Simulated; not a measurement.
Computed with DFT PBE, scalar-relativistic, plane waves, PAW. Settings: cutoff 420 eV, Γ-centred meshes spaced at most about 0.3 Å⁻¹, and about 0.25 Å⁻¹ or finer for metals (2π included), Gaussian smearing. No spin polarisation.

Temperature and zero-point effects are left out.

Two forms of Al3O2 were relaxed alike.

A.

```cif
data_structure
_symmetry_space_group_name_H-M 'R32:H'
_symmetry_Int_Tables_number 155
_cell_length_a 5.3017
_cell_length_b 5.3017
_cell_length_c 9.5344
_cell_angle_alpha 90.000
_cell_angle_beta 90.000
_cell_angle_gamma 120.000
_cell_volume 232.09
loop_
_atom_site_label
_atom_site_type_symbol
_atom_site_symmetry_multiplicity
_atom_site_Wyckoff_symbol
_atom_site_fract_x
_atom_site_fract_y
_atom_site_fract_z
_atom_site_occupancy
Al1 Al 9 e 0.02388 0.66667 0.16667 1
O1 O 6 c 0.33333 0.66667 0.81823 1
```

B.

```cif
data_structure
_symmetry_space_group_name_H-M 'R-3m:H'
_symmetry_Int_Tables_number 166
_cell_length_a 5.9220
_cell_length_b 5.9220
_cell_length_c 7.1874
_cell_angle_alpha 90.000
_cell_angle_beta 90.000
_cell_angle_gamma 120.000
_cell_volume 218.29
loop_
_atom_site_label
_atom_site_type_symbol
_atom_site_symmetry_multiplicity
_atom_site_Wyckoff_symbol
_atom_site_fract_x
_atom_site_fract_y
_atom_site_fract_z
_atom_site_occupancy
Al1 Al 9 d 0.83333 0.66667 0.16667 1
O1 O 6 c 0.00000 0.00000 0.72725 1
```

Question: Which is lower in energy, and by how much?

Answer: A is lower, by 217 meV/atom. A has space group R32 (No. 155), 15.5 Å³/atom and no gap on its mesh; B has space group R-3m (No. 166), 14.6 Å³/atom and no gap. In A, around Al lie 2 O at 1.84 Å; O is surrounded by 3 Al at 1.84 Å. In B, Al has 2 O at 1.87 Å; O has 3 Al at 1.87 Å. Both come from invented guesses. The lowest form computed isn't among them: it has space group P-3m1 (No. 164), 14.0 Å³/atom and lies 0.52 eV/atom below the best shown.

No dispersion correction is applied, so the spacing and binding between layers, chains or molecules are poorly described (R32), and this can change margins and order among such cells. In R32, R-3m an odd number of electrons in the primitive cell allows no gap without spin; a larger cell or a magnetic state could open one. Cells relaxed within their symmetry can be saddle points. Some structure types and database cells were kept out of the candidates from the start, so a known form may be missing.
